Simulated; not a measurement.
Structure: LaYN2, ordered on the wurtzite lattice (P3m1) with 4 atoms a cell, at its r2SCAN minimum. Space group P3m1 (No. 156), trigonal; a = 4.052 Å, c = 5.543 Å in the conventional setting, 19.70 Å³ an atom. Around Y lie 4 N at 2.25–2.36 Å; around La lie 4 N at 2.38–2.55 Å; around N lie 1 Y at 2.25 Å and 3 La at 2.38 Å; around N lie 3 Y at 2.36 Å and 1 La at 2.55 Å.

```cif
data_structure
_symmetry_space_group_name_H-M 'P3m1'
_symmetry_Int_Tables_number 156
_cell_length_a 4.0515
_cell_length_b 4.0515
_cell_length_c 5.5434
_cell_angle_alpha 90.000
_cell_angle_beta 90.000
_cell_angle_gamma 120.000
_cell_volume 78.80
loop_
_atom_site_label
_atom_site_type_symbol
_atom_site_symmetry_multiplicity
_atom_site_Wyckoff_symbol
_atom_site_fract_x
_atom_site_fract_y
_atom_site_fract_z
_atom_site_occupancy
Y1 Y 1 b 0.33333 0.66667 0.97675 1
La1 La 1 c 0.66667 0.33333 0.46486 1
N1 N 1 b 0.33333 0.66667 0.38338 1
N2 N 1 c 0.66667 0.33333 0.92500 1
```

4 runs of the program on this cell differ in the functional (and in the settings that go with it). Levels are in eV from each run's valence top; v1 is the last filled band, c1 the first empty one.

Run A, mean stress 0.0 GPa (compression positive):
```tsv
point	v2	v1	c1	c2
Γ	-1.02	-0.13	2.16	3.80
M	-0.20	-0.17	2.61	3.36
K	-0.27	-0.27	2.38	2.98
A	-1.62	-1.47	3.26	3.93
L	-0.74	-0.31	3.43	3.75
H	-1.05	0.00	2.83	3.01
```

Run B, mean stress -0.9 GPa (compression positive):
```tsv
point	v2	v1	c1	c2
Γ	-1.02	-0.15	3.50	5.39
M	-0.21	-0.13	4.03	4.92
K	-0.32	-0.26	3.77	4.44
A	-1.71	-1.61	4.97	5.33
L	-0.77	-0.30	5.00	5.38
H	-1.08	0.00	4.22	4.52
```

Run C, mean stress -1.0 GPa (compression positive):
```tsv
point	v2	v1	c1	c2
Γ	-1.02	-0.15	2.81	4.64
M	-0.21	-0.14	3.31	4.19
K	-0.31	-0.26	3.05	3.70
A	-1.69	-1.59	4.24	4.62
L	-0.77	-0.30	4.26	4.64
H	-1.07	0.00	3.51	3.79
```

Run D, mean stress +0.6 GPa (compression positive):
```tsv
point	v2	v1	c1	c2
Γ	-0.96	-0.10	1.81	3.39
M	-0.16	-0.16	2.32	3.01
K	-0.26	-0.25	2.12	2.68
A	-1.54	-1.45	2.91	3.56
L	-0.68	-0.28	3.12	3.36
H	-0.98	0.00	2.56	2.70
```

**Question.** Match the runs to PBE, r2SCAN, HSE06, PBE0.

**Answer.** A is r2SCAN, B is PBE0, C is HSE06, D is PBE. In order of the gap: PBE 1.81, r2SCAN 2.16, HSE06 2.81, PBE0 3.50 eV. The stress vanishes for r2SCAN, which relaxed the cell.

Values at 0 K without nuclear motion; spin polarisation is off, and the phase may be a hypothetical one.

Spin-orbit coupling is left out.

The stress of a hybrid is loosely converged in these runs.

The meshes of the hybrids are coarse, so their gaps aren't converged to the digits shown.

Wall time of the runs with 4 atoms in the input: PBE band structure, 3.9 s; r2SCAN single point, 8.7 s; PBE relaxation, 12 s; r2SCAN relaxation, 14 s; HSE06 single point, 66 s; PBE0 single point, 67 s. They ran on 2 threads of AMD EPYC 9R45 (Zen 5). Launch command: `dft run input.yaml --threads 2 --pin off --max-ram 2211MiB --backend cpu --events-out ev --progress --plain --runs-dir out`. The times give a sense of scale, and aren't a controlled comparison. The hosts were shared, and the program was a development build.
